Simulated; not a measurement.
**SrLi$_{2}$GeSe$_{4}$, a known structure type with other elements, at an estimated volume**

```
Ge Se Sr Li
1.0
    -3.39869    3.39869    4.02679
     3.39869   -3.39869    4.02679
     3.39869    3.39869   -4.02679
Ge Se Sr Li
1 4 1 2
Direct
  0.50000 0.50000 0.00000
  0.14205 0.53335 0.00000
  0.46665 0.46665 0.60870
  0.53335 0.14205 0.00000
  0.85795 0.85795 0.39130
  0.00000 0.00000 0.00000
  0.75000 0.25000 0.50000
  0.25000 0.75000 0.50000
```

Level: PBEsol, no spin polarisation; 420 eV; 5×5×5 Γ-centred mesh; fermi-dirac occupations (width 0.1 eV); the program, fixed geometry.

- Stress: The pressure is 2.1 GPa (compression positive), so with the atoms held at these fractions the cell would first expand; the forces are large, so a full relaxation may end otherwise.
- Contacts: Ge–Se at 2.29 Å: least valence density 0.67 e/Å³ and ELF 0.64 there. Se–Li at 2.56 Å: least valence density 0.12 e/Å³ and ELF 0.05 there, a closed-shell (ionic or weak) contact. Sr–Se at 3.20 Å: least valence density 0.13 e/Å³ and ELF 0.09 there, a closed-shell (ionic or weak) contact. Both are smooth PAW fields, read partly inside the augmentation spheres.
- Band edges: Within 0.7 eV of the edges, the states project mainly on Se p (95 %) below the gap and on Se p (46 %) and Ge s (26 %) above it.
- Electronic structure: The gap is 1.45 eV, direct at the points sampled.
- Formation energy: -1.12 eV an atom against the elements' usual phases (free molecules for gases, crystals otherwise, with no correction for O₂ or N₂), so it is bound against them; other compounds may still compete. Relaxing would lower it.

Origin: a known structure type with other elements, at an estimated volume, so it need not be a known compound. Caveats: the mesh misses a band edge that the path finds.

The run behind this (8 atoms in its input) took 2.3 min of wall time on one thread (processor not recorded). The program was a development build.
